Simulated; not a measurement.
# Trial structures of Ca3As: starts and ends

All numbers below come from an electronic-structure code, DFT PBE, scalar-relativistic, plane waves, PAW. All cells share a 420 eV cutoff and Γ-centred k meshes spaced about 0.3 Å⁻¹ or finer (0.25 for metals, 2π included). No spin polarisation in the final relaxations.

Each guess was relaxed in cell and atoms at zero pressure, within the symmetry of its start. These are static total energies at zero pressure. Coordination counts Ca atoms around As (those within 1.25 times the shortest such distance or 1.15 times the sum of covalent radii).

```
guess    made from  start group  V start (Å³/atom)         end group  V end (Å³/atom)  coordination at the end  gap on mesh (eV)  E over the lowest end (meV/atom)
    1    PdF3 type         R-3c               24.8  R-3c (anti-AlF3)             36.9                     As 6                 0                                10
    2  random cell         P3m1               23.5             P-6m2             38.1                     As 6                 0                                96
    3  random cell         P321               27.3             P-62m             38.7                     As 6                 0                               131
    4  random cell         R-3m               24.3                 ?                ?                        ?                 ?                                 ?
    5  random cell        P-31m               27.0          P6_3/mcm             36.4                     As 6                 0                               100
    6  random cell         Immm               27.4              Immm             37.4                     As 6                 0                                 0
```

Guess 4 as it starts:

```xyz
4
Lattice="2.3431 1.3528 5.1098 -2.3431 1.3528 5.1098 0.0000 -2.7056 5.1098" Properties=species:S:1:pos:R:3 pbc="T T T"
Ca    0.0000    0.0000    7.6648
Ca    0.0000    0.0000    4.7170
Ca    0.0000    0.0000   10.6126
As    0.0000    0.0000    0.0000
```

Question: Predict the end of this guess and its energy over the lowest end.

Answer: It ends in space group R-3m (No. 166), with a = 4.248 Å, c = 30.098 Å, 39.2 Å³/atom and no gap; its coordination is As 6. It lies 22 meV/atom over the lowest end, above guess 1 and below guess 2. Counting Ca atoms around As, this end and the lowest (guess 6) both have As 6.

Space group R-3m:H (No. 166). a = 4.248 Å, b = 4.248 Å, c = 30.098 Å, α = 90.00°, β = 90.00°, γ = 120.00°
| atom | site | symmetry | x | y | z |
| --- | --- | --- | --- | --- | --- |
| Ca | 3b | -3m | 0.6667 | 0.3333 | 0.8333 |
| Ca | 6c | 3m | 0.3333 | 0.6667 | 0.9497 |
| As | 3a | -3m | 0.0000 | 0.0000 | 0.0000 |

The zero of energy is the elements' standard structures at the same level; no fitted shifts are applied.

Question: Is the lowest end bound against the elements?

Answer: Yes: its formation energy is −0.62 eV/atom. A negative formation energy is needed for stability but isn't enough: competing phases decide.

The k mesh leaves some 4 meV/atom of noise in the energy of each metallic cell. In Immm, R-3m, P-6m2 an odd number of electrons in the primitive cell allows no gap without spin; a larger cell or a magnetic state could open one. A magnetic state wasn't ruled out in cells without spin, among them Immm, R-3m, P-6m2. The reference form of As is held partly by dispersion forces, which this level lacks. Cells relaxed within their symmetry can be saddle points. A lower structure may well exist outside this small set. Some candidate types were left out of the draw beforehand, so a known form may be missing.

Run times: 12 of the runs behind this (inputs of 4 to 8 atoms; 1 unconverged or failed) lasted 67 s to 8.9 min of wall time each (median 3.7 min), on one thread of AMD EPYC (Zen 3). Launch command: `dft run input.yaml --threads 1 --pin off --max-ram 2560MiB --backend cpu --events-out ev --progress --plain --runs-dir out`. The hosts were shared, so the times are rough. The program was a development build.
